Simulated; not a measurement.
## La₂F₃: start and end of a relaxation

The cell of La₂F₃ is invented: random cell by space group and Wyckoff sites (P6/mmm, No. 191). Lengths were set from tabulated atomic sizes, so they are only a guess.

start.cif

```cif
data_structure
_symmetry_space_group_name_H-M 'P 1'
_symmetry_Int_Tables_number 1
_cell_length_a 4.3586
_cell_length_b 4.3586
_cell_length_c 6.2428
_cell_angle_alpha 90.000
_cell_angle_beta 90.000
_cell_angle_gamma 120.000
_cell_volume 102.71
loop_
_atom_site_label
_atom_site_type_symbol
_atom_site_fract_x
_atom_site_fract_y
_atom_site_fract_z
_atom_site_occupancy
La1 La 0.00000 0.00000 0.50000 1
La2 La 0.00000 0.00000 0.00000 1
F1 F 0.50000 0.00000 0.00000 1
F2 F 0.00000 0.50000 0.00000 1
F3 F 0.50000 0.50000 0.00000 1
```

These are results of DFT PBE, scalar-relativistic, plane waves, PAW, not measurements. Cutoff 420 eV, Gaussian smearing, Γ-centred meshes. Cell and atoms relax first on a coarse mesh and then on a finer one. In between, the cell is made exact in the group found at 0.06 Å. In metals the finer mesh still leaves noise of several meV/atom or more. The steps can't lower the symmetry of their start. No spin polarisation.

end.cif

```cif
data_structure
_symmetry_space_group_name_H-M 'P 1'
_symmetry_Int_Tables_number 1
_cell_length_a 4.7749
_cell_length_b 4.7749
_cell_length_c 7.9855
_cell_angle_alpha 90.000
_cell_angle_beta 90.000
_cell_angle_gamma 120.000
_cell_volume 157.68
loop_
_atom_site_label
_atom_site_type_symbol
_atom_site_fract_x
_atom_site_fract_y
_atom_site_fract_z
_atom_site_occupancy
La1 La 0.00000 0.00000 0.50000 1
La2 La 0.00000 0.00000 0.00000 1
F1 F 0.50000 0.00000 0.00000 1
F2 F 0.00000 0.50000 0.00000 1
F3 F 0.50000 0.50000 0.00000 1
```

The symmetry stays P6/mmm (No. 191). The volume per atom grows by 53.5 %, from 20.5 to 31.5 Å³. The shortest distance goes from 2.18 Å (La–F and F–F) to 2.39 Å (La–F and F–F). The ratio c/a of the conventional cell changes by a factor of 1.17. The energy falls by about 0.54 eV/atom (the start's value is from the coarse mesh).

| Property | Result |
| --- | --- |
| Volume per atom | 31.54 Å³ |
| Density | 3.53 g/cm³ |
| Formation energy | −2.12 eV/atom |
| Gap on the 12×12×6 mesh of the 5-atom cell | 0 eV (a metal) |

The zero of energy is the elements' standard structures at the same level (F₂ as a molecule); no fitted shifts are applied.

The last run used Gaussian smearing of 0.10 eV. An odd number of electrons in the primitive cell allows no gap without spin; a larger cell or a magnetic state could open one. The cell is a metal run without spin; a magnetic state may lie lower. Symmetry constrained the relaxation, so the result can be a saddle point. In all, the 3 runs took 7.3 min on 1 thread of Intel(R) Xeon(R) Processor @ 2.50GHz (Skylake/Cascade Lake) (shared host). Another cell of La2F3 relaxed alike, in P-3m1, lies 0.79 eV/atom lower, so this cell isn't the stable form at this level.
